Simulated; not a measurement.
ScAlN2 (Pna2_1) at 2 levels of theory

One geometry, relaxed with PBE; plane waves with PAW potentials, scalar-relativistic. No spin polarisation. Gaps are the least over mesh and band path; pressure is positive in compression.

```
CELL_PARAMETERS angstrom
5.78189 0.00000 0.00000
0.00000 6.78141 0.00000
0.00000 0.00000 5.03630
ATOMIC_POSITIONS crystal
Sc 0.40723 0.12413 0.48076
Sc 0.90723 0.37587 0.48076
Sc 0.09277 0.62413 0.98076
Sc 0.59277 0.87587 0.98076
Al 0.42395 0.62637 0.49620
Al 0.57605 0.37363 0.99620
Al 0.92395 0.87363 0.49620
Al 0.07605 0.12637 0.99620
N 0.43868 0.61000 0.87347
N 0.56132 0.39000 0.37347
N 0.59866 0.85985 0.40757
N 0.40134 0.14015 0.90757
N 0.93868 0.89000 0.87347
N 0.06132 0.11000 0.37347
N 0.90134 0.35985 0.90757
N 0.09866 0.64015 0.40757
```

| level | cutoff (eV) | k mesh | gap (eV) | pressure (GPa) |
| --- | --- | --- | --- | --- |
| PBE | 420 | 4×4×6 | 3.05 | 0.0 |

Task: What comes out on the same cell with r2SCAN?

Result:
```
 level  cutoff (eV)  k mesh  gap (eV)  pressure (GPa)
r2SCAN          500   4×4×6      3.46            -2.9
```

It was reached by relaxing an invented guess, and it needn't be the stable form of this composition.

Wall times with 16 atoms in the input, where recorded: PBE cell relaxation (2 runs), 22 to 84 s each; PBE single point, 2.5 min; r2SCAN single point, 3.9 min. They ran on one thread of Intel Xeon 6975P-C (Granite Rapids). Each time covers all that its run computed. The hosts were shared with other jobs. The program was a development build.
